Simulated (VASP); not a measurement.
# CdO (Pm-3m) in VASP: notebook

One crystal, CdO, is run at these levels: PBE; tasks: relaxation of cell and atoms.

All numbers are computed with VASP 6.6.1; they aren't measurements. Logs are shortened: lines on timing, memory, paths and dates and some standing lists are left out, and cuts for length are marked.

### 1 The structure

Symmetry: Pm-3m, No. 221, cubic system. The conventional cell has a = 2.837 Å, b = 2.837 Å, c = 2.837 Å, α = 90.00°, β = 90.00°, γ = 90.00°. Cd (site symmetry m-3m) has 8 O at 2.46 Å as nearest neighbours. O (site symmetry m-3m) has 8 Cd at 2.46 Å as nearest neighbours.

The cell was built by a generator and needn't be a form met in nature.

### 2 Relaxation of cell and atoms, PBE, target pressure 75 GPa, at which the enthalpy is minimised

File INCAR:

```
SYSTEM = CdO
PREC = Accurate
ENCUT = 520
EDIFF = 1E-7
ISMEAR = 0
SIGMA = 0.1
LREAL = .False.
LASPH = .True.
NELM = 80
ALGO = Normal
ISIF = 3
LWAVE = .False.
LCHARG = .False.
GGA = PE
IBRION = 2
NSW = 80
EDIFFG = -0.002
PSTRESS = 750.0
```

File KPOINTS:

```
Automatic mesh
0
Gamma
  4 4 4
  0 0 0
```

File POSCAR:

```
CdO
1.0
    2.8366973700      0.0000000000      0.0000000000
    0.0000000000      2.8366973700      0.0000000000
    0.0000000000      0.0000000000      2.8366973700
Cd O
1 1
Direct
    0.0000000000      0.0000000000      0.0000000000
    0.5000000000      0.5000000000      0.5000000000
```

Potentials or basis: VASP PAW PBE potentials, release 64 (Cd, O).

On the command line:

```
> cat potpaw_PBE.64/Cd/POTCAR potpaw_PBE.64/O/POTCAR > POTCAR
> mpirun -np 1 vasp_std > vasp.out
```

OUTCAR:

```text
SYSTEM = CdO
   PREC = Accurate
   ENCUT = 520
   EDIFF = 1E-7
   ISMEAR = 0
   LREAL = .False.
   LASPH = .True.
   NELM = 80
   ISIF = 3
   GGA = PE
   IBRION = 2
   NSW = 80
   EDIFFG = -0.002
   PSTRESS = 750.0

 ion  position               nearest neighbor table
   1  0.000  0.000  0.000-   2 2.46   2 2.46   2 2.46   2 2.46   2 2.46   2 2.46   2 2.46   2 2.46

   2  0.500  0.500  0.500-   1 2.46   1 2.46   1 2.46   1 2.46   1 2.46   1 2.46   1 2.46   1 2.46

  LATTYP: Found a simple cubic cell.
 ALAT       =     2.8366973700

  Lattice vectors:

 A1 = (   2.8366973700,   0.0000000000,   0.0000000000)
 A2 = (   0.0000000000,   2.8366973700,   0.0000000000)
 A3 = (   0.0000000000,   0.0000000000,   2.8366973700)

Analysis of symmetry for initial positions (statically):
=====================================================================
 Subroutine PRICEL returns:
 Original cell was already a primitive cell.

 Routine SETGRP: Setting up the symmetry group for a
 simple cubic supercell.

 Subroutine GETGRP returns: Found 48 space group operations
 (whereof 48 operations were pure point group operations)
 out of a pool of 48 trial point group operations.

The static configuration has the point symmetry O_h .

Analysis of symmetry for dynamics (positions and initial velocities):
=====================================================================
 Subroutine PRICEL returns:
 Original cell was already a primitive cell.

 Routine SETGRP: Setting up the symmetry group for a
 simple cubic supercell.

 Subroutine GETGRP returns: Found 48 space group operations
 (whereof 48 operations were pure point group operations)
 out of a pool of 48 trial point group operations.

The dynamic configuration has the point symmetry O_h .

 Subroutine INISYM returns: Found 48 space group operations
 (whereof 48 operations are pure point group operations),
 and found     1 'primitive' translations

----------------------------------------------------------------------------------------

                                     Primitive cell

  volume of cell :      22.8265

  direct lattice vectors                    reciprocal lattice vectors
     2.836697370  0.000000000  0.000000000     0.352522624  0.000000000  0.000000000
     0.000000000  2.836697370  0.000000000     0.000000000  0.352522624  0.000000000
     0.000000000  0.000000000  2.836697370     0.000000000  0.000000000  0.352522624

  length of vectors
     2.836697370  2.836697370  2.836697370     0.352522624  0.352522624  0.352522624

  position of ions in fractional coordinates (direct lattice)
     0.000000000  0.000000000  0.000000000
     0.500000000  0.500000000  0.500000000

  ion indices of the primitive-cell ions
   primitive index   ion index
                 1           1
                 2           2

----------------------------------------------------------------------------------------

 KPOINTS: Automatic mesh

Automatic generation of k-mesh.
 Grid dimensions read from file:
 generate k-points for:    4    4    4

 Generating k-lattice:

  Cartesian coordinates                     Fractional coordinates (reciprocal lattice)
     0.088130656  0.000000000  0.000000000     0.250000000  0.000000000  0.000000000
     0.000000000  0.088130656  0.000000000     0.000000000  0.250000000  0.000000000
     0.000000000  0.000000000  0.088130656     0.000000000  0.000000000  0.250000000

  Length of vectors
     0.088130656  0.088130656  0.088130656

  Shift w.r.t. Gamma in fractional coordinates (k-lattice)
     0.000000000  0.000000000  0.000000000

 Subroutine IBZKPT returns following result:
 ===========================================

 Found     10 irreducible k-points:

 Following reciprocal coordinates:
            Coordinates               Weight
  0.000000  0.000000  0.000000      1.000000
  0.250000  0.000000  0.000000      6.000000
  0.500000  0.000000  0.000000      3.000000
  0.250000  0.250000  0.000000     12.000000
  0.500000  0.250000  0.000000     12.000000
  0.500000  0.500000  0.000000      3.000000
  0.250000  0.250000  0.250000      8.000000
  0.500000  0.250000  0.250000     12.000000
  0.500000  0.500000  0.250000      6.000000
  0.500000  0.500000  0.500000      1.000000
   k-points           NKPTS =     10   k-points in BZ     NKDIM =     10   number of bands    NBANDS=     13
   number of dos      NEDOS =    301   number of ions     NIONS =      2
   total plane-waves  NPLWV =  13824
   dimension x,y,z NGX =    24 NGY =   24 NGZ =   24
   dimension x,y,z NGXF=    48 NGYF=   48 NGZF=   48
   ions per type =               1   1
   NGX,Y,Z   is equivalent  to a cutoff of  14.07, 14.07, 14.07 a.u.
   NGXF,Y,Z  is equivalent  to a cutoff of  28.13, 28.13, 28.13 a.u.
 SYSTEM =  CdO
   PREC   = accura    normal or accurate (medium, high low for compatibility)
   ISTART =      0    job   : 0-new  1-cont  2-samecut
   ICHARG =      2    charge: 1-file 2-atom 10-const
   ISPIN  =      1    spin polarized calculation?
   LNONCOLLINEAR =      F non collinear calculations
   LSORBIT =      F    spin-orbit coupling
   LASPH  =      T    aspherical Exc in radial PAW
   ENCUT  =  520.0 eV  38.22 Ry    6.18 a.u.   5.27  5.27  5.27*2*pi/ulx,y,z
   NELM   =     80;   NELMIN=  2; NELMDL= -5     # of ELM steps
   EDIFF  = 0.1E-06   stopping-criterion for ELM
   LREAL  =      F    real-space projection
   EDIFFG = -.2E-02   stopping-criterion for IOM
   NSW    =     80    number of steps for IOM
   IBRION =      2    ionic relax: 0-MD 1-quasi-New 2-CG
   NFREE  =      1    steps in history (QN), initial steepest desc. (CG)
   ISIF   =      3    stress and relaxation
   ISYM   =      2    0-nonsym 1-usesym 2-fastsym
   POTIM  = 0.5000    time-step for ionic-motion
   TEBEG  =    0.0;   TEEND  =   0.0 temperature during run
   PSTRESS=  750.0 pullay stress
   NELECT =      18.0000    total number of electrons
   NUPDOWN=      -1.0000    fix difference up-down
   EMIN   =  10.00;   EMAX   =-10.00  energy-range for DOS
   EFERMI =   0.00;   METHOD = LEGACY
   ISMEAR =     0;   SIGMA  =   0.10  broadening in eV -4-tet -1-fermi 0-gaus
   EFERMI_NEDOS =   21; number of points for ismear=-14 and -15
   IALGO  =     38    algorithm
   IMIX   =      4    mixing-type and parameters
     AMIX     =   0.40;   BMIX     =  1.00
     AMIX_MAG =   1.60;   BMIX_MAG =  1.00
  volume/ion in A,a.u.               =      11.41        77.02
  Fermi-wavevector in a.u.,A,eV,Ry     =   1.512467  2.858149 31.124107  2.287557
  Thomas-Fermi vector in A             =   2.622388
   LORBIT       =      0    0 simple, 1 ext, 2 COOP (PROOUT), +10 PAW based schemes
   GGA     = PE    functional components
   LHFCALC =     F    Hartree Fock is set to
   AEXX    =    0.0000 exact exchange contribution
   IVDW    =     0    specifies the selected vdW correction
   LEPSILON=     F    determine dielectric tensor
   LRPA    =     F    only Hartree local field effects (RPA)
 conjugate gradient relaxation of ions
 non-spin polarized calculation
 Gauss-broadening in eV      SIGMA  =   0.10
  energy-cutoff  :      520.00
  volume of cell :       22.83
 maximum number of plane-waves:       627
 NGX is ok and might be reduce to    24
   NGX = 11   NGY = 11   NGZ = 11

--------------------------------------- Ionic step        1  -------------------------------------------

 number of electron      18.0000012 magnetization

 Free energy of the ion-electron system (eV)
  ---------------------------------------------------
  ext. energy  EPLUGINS =         0.00000000
  ---------------------------------------------------
  free energy    TOTEN  =        -6.76240278 eV

  energy without entropy =       -6.75908841  energy(sigma->0) =       -6.76074560

 E-fermi :   3.3897     XC(G=0): -12.5834

 val. band max:        3.3213075653   @ k =   0.5000   0.0000   0.0000
 cond. band min:       5.2202524745   @ k =   0.2500   0.0000   0.0000
 fundamental gap:      1.8989449092
 Fermi energy:         3.3897259048

 k-point     1 :       0.0000    0.0000    0.0000
  band No.  band energies     occupation
      1     -14.5275      2.00000
      2      -5.2516      2.00000
      3      -5.2516      2.00000
      4      -3.3502      2.00000
      5      -3.3502      2.00000
      6      -3.3502      2.00000
      7       2.0457      2.00000
      8       2.0566      2.00000
      9       2.0566      2.00000
     10       2.0566      2.00000
     11      18.0191      0.00000
     12      18.0191      0.00000
     13      20.4003      0.00000
[... 177 lines left out ...]
  enthalpy is  TOTEN    =         3.9229705183 eV   P V=       10.6853732994

--------------------------------------- Ionic step        2  -------------------------------------------

 number of electron      18.0000002 magnetization

 E-fermi :  13.4704     XC(G=0): -16.8451

 val. band max:       12.9488248565   @ k =   0.5000   0.0000   0.0000
 cond. band min:      16.4405973462   @ k =   0.0000   0.0000   0.0000
 fundamental gap:      3.4917724897
 Fermi energy:        13.4704268948

 k-point     1 :       0.0000    0.0000    0.0000
  band No.  band energies     occupation
      1     -13.1800      2.00000
      2      -1.4696      2.00000
      3      -1.4696      2.00000
      4       4.9977      2.00000
      5       4.9977      2.00000
      6       4.9977      2.00000
      7       8.3855      2.00000
      8       8.3855      2.00000
      9       8.3855      2.00000
     10      16.4406      0.00000
     11      31.6163      0.00000
     12      31.6163      0.00000
     13      40.4651      0.00000
[... 209 lines left out ...]
  FREE ENERGIE OF THE ION-ELECTRON SYSTEM (eV)
  ---------------------------------------------------
  free  energy   TOTEN  =        -5.9994890124 eV

  energy  without entropy=       -5.9961764257  energy(sigma->0) =       -5.99783272

  enthalpy is  TOTEN    =         3.1894388643 eV   P V=        9.1889278768

[... ionic steps 4 to 13 ...]

--------------------------------------- Ionic step       14  -------------------------------------------

 number of electron      18.0000007 magnetization

------------------------ aborting loop because EDIFF is reached ----------------------------------------

  FORCE on cell =-STRESS in cart. coord.  units (eV):
  Direction    XX          YY          ZZ          XY          YZ          ZX
  --------------------------------------------------------------------------------------
  -------------------------------------------------------------------------------------
  Total        8.9071018      8.9071018      8.9071018      0.0000000      0.0000000     -0.0000000
  in kB      746.0521881    746.0521881    746.0521881      0.0000000      0.0000000     -0.0000000
  external PRESSURE =      -3.9478119 kB  Pullay stress =     750.0000000 kB
[... 61 lines left out ...]
  enthalpy is  TOTEN    =         3.1706953570 eV   P V=        8.9407118844

--------------------------------------- Ionic step       16  -------------------------------------------

 number of electron      18.0000007 magnetization

 Free energy of the ion-electron system (eV)
  ---------------------------------------------------
  ext. energy  EPLUGINS =         0.00000000
  ---------------------------------------------------
  free energy    TOTEN  =        -5.77562446 eV

  energy without entropy =       -5.77231188  energy(sigma->0) =       -5.77396817

 E-fermi :   5.3325     XC(G=0): -13.6704

 val. band max:        5.2640571488   @ k =   0.5000   0.0000   0.0000
 cond. band min:       7.9752051919   @ k =   0.2500   0.0000   0.0000
 fundamental gap:      2.7111480432
 Fermi energy:         5.3324641822

 k-point     1 :       0.0000    0.0000    0.0000
  band No.  band energies     occupation
      1     -14.1463      2.00000
      2      -4.1873      2.00000
      3      -4.1873      2.00000
      4      -1.4631      2.00000
      5      -1.4631      2.00000
      6      -1.4631      2.00000
      7       3.4175      2.00000
      8       3.4175      2.00000
      9       3.4175      2.00000
     10       4.8182      2.00000
     11      21.1097      0.00000
     12      21.1097      0.00000
     13      24.8260      0.00000
[... 171 lines left out ...]
  FREE ENERGIE OF THE ION-ELECTRON SYSTEM (eV)
  ---------------------------------------------------
  free  energy   TOTEN  =        -5.7756244647 eV

  energy  without entropy=       -5.7723118779  energy(sigma->0) =       -5.77396817

  enthalpy is  TOTEN    =         3.1706865461 eV   P V=        8.9463110108

 reached required accuracy - stopping structural energy minimisation
```

Run time: 35 s. Hardware: 1 thread of AMD EPYC 7R13 (Zen 3), shared host; peak memory 0.12 GiB.

What came out:

* Free energy: -5.7756 eV
* Relaxed volume: 9.56 Å³/atom
* Relaxed cell: a = 2.674 Å, b = 2.674 Å, c = 2.674 Å, α = 90.00°, β = 90.00°, γ = 90.00°
* Space group after relaxing (to 0.05 Å): Pm-3m (No. 221)
* Energy change on relaxing (the enthalpy is what falls): +493.4 meV/atom
* Ionic steps: 16
* Pressure after relaxing: 75.0 GPa
* Band gap on the k mesh: none (metal or under the smearing width)

The path:
| step | energy change (eV) | largest force (eV/Å) | pressure (GPa) | volume (Å³) |
| --- | --- | --- | --- | --- |
| 1 | 0.0000 | 0.0000 | 18.57 | 22.83 |
| 2 | 12.4010 | 0.0000 | 621.37 | 11.95 |
| 3 | 0.7629 | 0.0000 | 63.68 | 19.63 |
| 4 | 0.8853 | 0.0000 | 69.91 | 19.34 |
| 5 | 0.9885 | 0.0000 | 75.07 | 19.11 |
| 6 | 0.9560 | 0.0000 | 73.42 | 19.18 |
| 7 | 0.9585 | 0.0000 | 73.58 | 19.17 |
| 8 | 0.9658 | 0.0000 | 73.95 | 19.16 |
| 9 | 0.9659 | 0.0000 | 73.94 | 19.16 |
| 10 | 0.9663 | 0.0000 | 73.97 | 19.16 |
| 11 | 0.9671 | 0.0000 | 74.01 | 19.15 |
| 12 | 0.9688 | 0.0000 | 74.10 | 19.15 |
| 13 | 0.9722 | 0.0000 | 74.27 | 19.14 |
| 14 | 0.9789 | 0.0000 | 74.61 | 19.13 |
| 15 | 0.9924 | 0.0000 | 75.28 | 19.10 |
| 16 | 0.9868 | 0.0000 | 74.98 | 19.11 |

Final structure:
```yaml
crystal:
  lattice:
    - [2.67361, 0.00000, 0.00000]
    - [0.00000, 2.67361, 0.00000]
    - [0.00000, 0.00000, 2.67361]
  atoms:
    - { symbol: Cd, position: [0.00000, 0.00000, 0.00000] }
    - { symbol: O, position: [0.50000, 0.50000, 0.50000] }
```

Levels at points of the mesh, in eV from the Fermi level:
```
           k point  band 5  band 6  band 7  band 8  band 9  band 10  band 11  band 12  band 13
(0.00, 0.00, 0.00)   -6.80   -6.80   -1.91   -1.91   -1.91    -0.51    15.78    15.78    19.49
(0.50, 0.00, 0.00)   -8.16   -6.70   -4.72   -0.07   -0.07     5.46     7.60    14.93    16.89
(0.50, 0.50, 0.00)   -7.21   -6.10   -5.62   -5.62   -0.93     4.57    10.78    10.78    16.85
(0.50, 0.50, 0.50)   -6.05   -6.05   -0.81   -0.81   -0.81     6.04     6.04     6.04    13.20
```

Caveat: the k mesh is coarse (spacing up to 0.55 Å⁻¹), so the values aren't converged; the cell is relaxed towards a set pressure, so the enthalpy falls and the energy may rise; the volume moved by over 15 % at a fixed basis, so the end points are rough.

### 3 Relaxation of cell and atoms, PBE, target pressure 75 GPa, at which the enthalpy is minimised

This run uses another cell than the first one, of 9.56 Å³/atom, 0.837 times its volume.

INCAR is that of step 2.

KPOINTS is that of step 2.

File POSCAR:

```
CdO                                     
1.0
    2.6736082356     -0.0000000000     -0.0000000000
    0.0000000000      2.6736082356      0.0000000000
   -0.0000000000      0.0000000000      2.6736082356
  Cd              O             
     1     1
Direct
     0.0000000000000000    0.0000000000000000    0.0000000000000000
     0.5000000000000000    0.5000000000000000    0.5000000000000000
```

Potentials or basis: VASP PAW PBE potentials, release 64 (Cd, O).

On the command line:

```
> cat potpaw_PBE.64/Cd/POTCAR potpaw_PBE.64/O/POTCAR > POTCAR
> mpirun -np 1 vasp_std > vasp.out
```

It took 6.1 s on 1 thread of AMD EPYC 7R13 (Zen 3), shared host; peak memory 0.1 GiB.

Results (log left out):

```
Free energy                                            : -5.7746 eV
Relaxed volume                                         : 9.56 Å³/atom
Relaxed cell                                           : a = 2.674 Å, b = 2.674 Å, c = 2.674 Å, α = 90.00°, β = 90.00°, γ = 90.00°
Space group after relaxing (to 0.05 Å)                 : Pm-3m (No. 221)
Energy change on relaxing (the enthalpy is what falls) : -2.8 meV/atom
Ionic steps                                            : 3
Pressure after relaxing                                : 75.0 GPa
Band gap on the k mesh                                 : none (metal or under the smearing width)
```

Step by step:
| step | energy change (eV) | largest force (eV/Å) | pressure (GPa) | volume (Å³) |
| --- | --- | --- | --- | --- |
| 1 | 0.0000 | 0.0000 | 75.28 | 19.11 |
| 2 | -0.0215 | 0.0000 | 74.18 | 19.16 |
| 3 | -0.0056 | 0.0000 | 75.02 | 19.12 |

Final structure:
```cif
data_structure
_symmetry_space_group_name_H-M 'P 1'
_symmetry_Int_Tables_number 1
_cell_length_a 2.6742
_cell_length_b 2.6742
_cell_length_c 2.6742
_cell_angle_alpha 90.000
_cell_angle_beta 90.000
_cell_angle_gamma 90.000
_cell_volume 19.12
loop_
_atom_site_label
_atom_site_type_symbol
_atom_site_fract_x
_atom_site_fract_y
_atom_site_fract_z
_atom_site_occupancy
Cd1 Cd 0.00000 0.00000 0.00000 1
O1 O 0.50000 0.50000 0.50000 1
```

Levels at points of the mesh, in eV from the Fermi level:
| k point | band 7 | band 8 | band 9 | band 10 | band 11 | band 12 |
| --- | --- | --- | --- | --- | --- | --- |
| (0.00, 0.00, 0.00) | -1.91 | -1.91 | -1.91 | -0.52 | 15.77 | 15.77 |
| (0.50, 0.00, 0.00) | -4.72 | -0.07 | -0.07 | 5.46 | 7.59 | 14.92 |
| (0.50, 0.50, 0.00) | -5.62 | -5.62 | -0.92 | 4.56 | 10.77 | 10.77 |
| (0.50, 0.50, 0.50) | -0.81 | -0.81 | -0.81 | 6.04 | 6.04 | 6.04 |

Caveat: the k mesh is coarse (spacing up to 0.59 Å⁻¹), so the values aren't converged; the cell is relaxed towards a set pressure, so the enthalpy falls and the energy may rise.
